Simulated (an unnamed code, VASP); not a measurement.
# Cross-check of Zr3Ti3Sn2O16 (random fluorite-type (Ti, Sn, Zr)O solid solution) between VASP and the unnamed code, part 2 of 2

One calculation is typed for both programs; each brings its own data sets. How far apart do they land? Of the first pair: The structure shown is the start of the unnamed-code relaxation below; VASP solves that cell, so the two are compared at the walk's first step.

VASP 6.6.1 and the unnamed code.

So far. Step 3 (VASP: single point, revPBE, start cell, pair 1): The run ends at a pressure of 26.86 GPa, with forces up to 1.0 eV/Å. Step 6 (VASP: single point, revPBE, relaxed atoms in a fixed …): The run ends at a pressure of 19.65 GPa, with forces up to 0.058 eV/Å.

## (7) Side by side

What differs besides the data sets and the points named for the pairs above, as far as they apply: the cutoff is 420 eV in the unnamed code and 600 eV in VASP (PREC = Accurate, projectors in real space). Total energies have different zeros and are not compared.

Both answers:

```tsv
quantity	unnamed code	VASP	difference
pressure (GPa)	19.35	19.65	-0.30
gap on the k mesh (eV)	3.039	3.018	+0.020
```

The largest component of a force difference here is 39 meV/Å. A gap on the mesh is an upper bound, since the band edges may lie between its points.

## (8) the unnamed code: relaxation, revPBE

The two programs are compared at the cell with which this relaxation starts, whose forces are those of its first step. The cell compared in this pair holds 1186.96 Å³, against 1037.15 Å³ for the pair before.

The structure compared here is the start of the unnamed-code relaxation; VASP solves that cell, so the two are compared at the walk's first step.

Contents of input.yaml:

```yaml
crystal:
  lattice:
    - [10.43238, 0.00427, -0.0292]
    - [0.00427, 11.66712, 0.01952]
    - [-0.0292, 0.01952, 9.75201]
  atoms:
    - { symbol: Zr, position: [0.00012, 0.97577, 0.9958] }
    - { symbol: O, position: [0.15652, 0.18088, 0.13245] }
    - { symbol: O, position: [0.33211, 0.43554, 0.38005] }
    - { symbol: Ti, position: [0.00064, 0.21651, 0.24323] }
    - { symbol: O, position: [0.08095, 0.31399, 0.37653] }
    - { symbol: O, position: [0.41946, 0.07396, 0.13288] }
    - { symbol: Zr, position: [0.2552, 0.03479, 0.24378] }
    - { symbol: O, position: [0.34557, 0.18165, 0.35116] }
    - { symbol: O, position: [0.16174, 0.43479, 0.1118] }
    - { symbol: Sn, position: [0.2503, 0.29067, 0.99956] }
    - { symbol: O, position: [0.42021, 0.31586, 0.1167] }
    - { symbol: O, position: [0.09136, 0.07599, 0.36032] }
    - { symbol: Zr, position: [0.01277, 0.97309, 0.50477] }
    - { symbol: O, position: [0.15539, 0.18008, 0.63527] }
    - { symbol: O, position: [0.34232, 0.43162, 0.89293] }
    - { symbol: Ti, position: [0.00499, 0.21544, 0.75058] }
    - { symbol: O, position: [0.0825, 0.31918, 0.87823] }
    - { symbol: O, position: [0.40422, 0.07434, 0.63577] }
    - { symbol: Ti, position: [0.2519, 0.03976, 0.74443] }
    - { symbol: O, position: [0.33611, 0.18475, 0.85397] }
    - { symbol: O, position: [0.16679, 0.42553, 0.60618] }
    - { symbol: Zr, position: [0.25456, 0.27863, 0.49597] }
    - { symbol: O, position: [0.42135, 0.31927, 0.6126] }
    - { symbol: O, position: [0.09136, 0.07272, 0.85163] }
    - { symbol: Ti, position: [0.00012, 0.46781, 0.00263] }
    - { symbol: O, position: [0.17012, 0.67734, 0.13784] }
    - { symbol: O, position: [0.33489, 0.92318, 0.38575] }
    - { symbol: Sn, position: [0.00621, 0.70881, 0.25187] }
    - { symbol: O, position: [0.09514, 0.81853, 0.39461] }
    - { symbol: O, position: [0.41101, 0.56159, 0.13352] }
[... 60 atom lines left out ...]
    - { symbol: Ti, position: [0.75755, 0.53604, 0.74795] }
    - { symbol: O, position: [0.83678, 0.67784, 0.85824] }
    - { symbol: O, position: [0.66353, 0.92795, 0.61456] }
    - { symbol: Sn, position: [0.7559, 0.78993, 0.50244] }
    - { symbol: O, position: [0.92228, 0.81309, 0.62366] }
    - { symbol: O, position: [0.58591, 0.56245, 0.86653] }
kpoints:
  mp_grid: { grid: [1, 1, 1] }
hamiltonian:
  xc: revpbe
scf:
  occupations: { method: gaussian, width: 0.05 }
output:
  forces: true
  eigenvalues: true
  stress: true
relax:
  f_tol: 0.05
  max_steps: 70
```

On the command line:

```sh
> dft run input.yaml --threads 4 --pin off --max-ram 8192MiB --backend cpu --events-out ev --progress --plain --runs-dir out
```

Numbers of over 12 decimals in the logs are rounded to 6 here.

What it wrote:

```text
[...]
Crystal: 96 atoms, lattice volume = 1186.960 Å³
Basis set: ecut = 420 eV, 23203 PW (Γ), exchange–correlation on 144×160×144 points (8 copies of the dense FFT grid, shifted against one another)
Bands: 488, of which v1, the nominal top of the filled ones, is band 392 counted from 1 (391 counted from 0)
Symmetry: 1 space group operations
[...]
k-points: 1
[...]
- { symbol: Sn, position: [0.749881, 0.792066, 0.0021742] }
[...]
- { symbol: Ti, position: [0.512571, 0.452031, 0.514770] }
[...]
- { symbol: Sn, position: [0.502798, 0.702220, 0.743263] }
[...]
- { symbol: Ti, position: [0.769429, 0.553130, 0.761806] }
    - { symbol: O, position: [0.837225, 0.678108, 0.860157] }
    - { symbol: O, position: [0.664160, 0.928944, 0.613939] }
    - { symbol: Sn, position: [0.754372, 0.790832, 0.501882] }
    - { symbol: O, position: [0.922417, 0.810835, 0.622612] }
    - { symbol: O, position: [0.584439, 0.562589, 0.868504] }
```

Run time: 4.1 min. Hardware: 4 threads of Arm Neoverse V2, shared host; peak memory 2 GiB.

## (9) VASP: single point, revPBE, start cell, pair 3

The same cell, functional, mesh and smearing now go to VASP, with its own data sets.

Contents of INCAR:

```
SYSTEM = Zr3Ti3Sn2O16
PREC = Accurate
ENCUT = 520
EDIFF = 1E-06
NELM = 120
ISMEAR = 0
SIGMA = 0.05
LREAL = Auto
ALGO = Normal
GGA = RE
NBANDS = 464
LASPH = .TRUE.
LORBIT = 11
LWAVE = .FALSE.
LCHARG = .FALSE.
ISIF = 2
GGA_COMPAT = .FALSE.
EFERMI = MIDGAP
NCORE = 2
```

Contents of POSCAR:

```
Zr3Ti3Sn2O16
1.0
   10.4323800000      0.0042700000     -0.0292000000
    0.0042700000     11.6671200000      0.0195200000
   -0.0292000000      0.0195200000      9.7520100000
Zr O Ti Sn
12 64 12 8
Direct
    0.0001160639      0.9757730682      0.9958004861
    0.2552025447      0.0347859321      0.2437828604
    0.0127664104      0.9730929711      0.5047654796
    0.2545624810      0.2786318906      0.4959689674
    0.2421981988      0.7813084749      0.9910901492
    0.9975616079      0.4597573322      0.4967441928
    0.2448385422      0.5329391575      0.7474096430
    0.7493029417      0.0368191568      0.2524054975
    0.7467413055      0.0423690367      0.7523964601
    0.7467867886      0.2769395754      0.4981537461
    0.4906226226      0.7134539448      0.2537014994
    0.7412067658      0.5330481868      0.2509162867
    0.1565218235      0.1808797935      0.1324485582
    0.3321138465      0.4355370656      0.3800545775
    0.0809454748      0.3139938971      0.3765310379
    0.4194598120      0.0739612839      0.1328756330
    0.3455662370      0.1816532042      0.3511629565
    0.1617375802      0.4347882873      0.1117959959
    0.4202069969      0.3158558104      0.1167046116
    0.0913594971      0.0759893074      0.3603241164
    0.1553893573      0.1800818104      0.6352661833
    0.3423217469      0.4316239377      0.8929308415
    0.0825009569      0.3191794316      0.8782270163
    0.4042171672      0.0743425738      0.6357716998
    0.3361118935      0.1847495645      0.8539683774
    0.1667868116      0.4255339112      0.6061790085
    0.4213539589      0.3192684130      0.6125989838
    0.0913556859      0.0727159750      0.8516345010
    0.1701177278      0.6773379294      0.1378429474
    0.3348921327      0.9231789961      0.3857521061
[... 60 atom lines left out ...]
    0.4955618077      0.9605715760      0.9928332772
    0.7492182292      0.2921683481      0.9957817974
    0.4951971473      0.9598315458      0.5028526268
    0.7502755978      0.7880761885      0.0008639040
    0.5041125144      0.7034934919      0.7430558308
    0.7558963651      0.7899262875      0.5024351711
```

Contents of KPOINTS:

```
Automatic mesh
0
Gamma
1 1 1
0 0 0
```

The projector-augmented-wave data sets are Zr_sv, O, Ti_sv and Sn_d (PBE family, release 64).

On the command line:

```sh
> mpirun -np 8 vasp_gam
```

What it wrote:

```text
[... set-up lines as in an earlier step ...]
 entering main loop
       N       E                     dE             d eps       ncg     rms          rms(c)
DAV:   1     0.186877650045E+05    0.18688E+05   -0.37313E+05   928   0.234E+03
DAV:   2     0.350976646345E+04   -0.15178E+05   -0.14673E+05   960   0.741E+02
DAV:   3    -0.283608547745E+03   -0.37934E+04   -0.34270E+04  1032   0.324E+02
DAV:   4    -0.929144562485E+03   -0.64554E+03   -0.63587E+03  1168   0.128E+02
[...]
DAV:  19    -0.778559642531E+03   -0.61922E-05   -0.17169E-05  1024   0.881E-03    0.882E-03
DAV:  20    -0.778559643963E+03   -0.14325E-05   -0.48754E-06   824   0.470E-03    0.450E-03
DAV:  21    -0.778559644049E+03   -0.85420E-07   -0.14361E-06   592   0.311E-03
   1 F= -.77855964E+03 E0= -.77855964E+03  d E =0.000000E+00
```

Hardware: 8 MPI ranks of AMD EPYC 7R13 (Zen 3), shared host.

Parts of OUTCAR (step 9):

```text
  FREE ENERGIE OF THE ION-ELECTRON SYSTEM (eV)
  ---------------------------------------------------
  free  energy   TOTEN  =      -778.5596440487 eV

  energy  without entropy=     -778.5596440487  energy(sigma->0) =     -778.55964405
```

The run ends at a pressure of -5.12 GPa, with forces up to 0.21 eV/Å.

## (10) Side by side

Forces on 7 of the 96 atoms, those with the largest forces and the largest differences (eV/Å; atoms numbered as in POSCAR):

```tsv
atom	unnamed code x, y, z	VASP x, y, z
O14	-0.145, 0.125, -0.131	-0.117, 0.084, -0.090
O39	0.029, -0.203, -0.027	0.042, -0.168, -0.002
O42	-0.078, 0.229, -0.001	-0.079, 0.192, -0.018
O52	0.107, -0.110, -0.111	0.108, -0.090, -0.113
O64	0.051, -0.167, -0.063	0.024, -0.128, -0.027
Ti82	-0.093, 0.218, 0.046	-0.074, 0.166, 0.033
Ti88	0.173, 0.045, -0.061	0.134, 0.044, -0.045
```

The forces differ by 16 meV/Å r.m.s., which is 25.7 % of the r.m.s. force of 0.063 eV/Å (both taken over all components).

## (11) Summary of results

```
r.m.s. force difference (single point, revPBE, start cell, pair 1)                    : 5.6 % of the r.m.s. force
r.m.s. force difference (single point, revPBE, relaxed atoms in a fixed cell, pair 2) : 15 meV/Å
r.m.s. force difference (single point, revPBE, start cell, pair 3)                    : 16 meV/Å
```

What this shows: The r.m.s. force difference is 5.6 % of the r.m.s. force (single point, revPBE, start cell, pair 1), beyond the 3 % picked in this series as the mark of a large difference. What causes the difference of the single point, revPBE, start cell, pair 1 pair stays open here. What causes the difference of the single point, revPBE, relaxed atoms in a fixed cell, pair 2 pair stays open here. What causes the difference of the single point, revPBE, start cell, pair 3 pair stays open here. 1 further pair of this series is not shown here. Such differences can come from data sets, numerical settings and the points named under the comparisons, not from the functional's error against experiment.

[Lines on the potential files, build, host, timing and source positions are cut from VASP's logs without a mark.]

[Logs are printed without paths, hosts, clocks, repeated set-up lines and the standing remarks that a program may print on its own settings, such as how far it seeks lower states.]

[Hosts, paths, dates, database ids (printed as entryN), source tags and the programs' standing remarks are cut or masked in the printed files.]

[VASP runs that did not converge can be left out without a line of their own.]
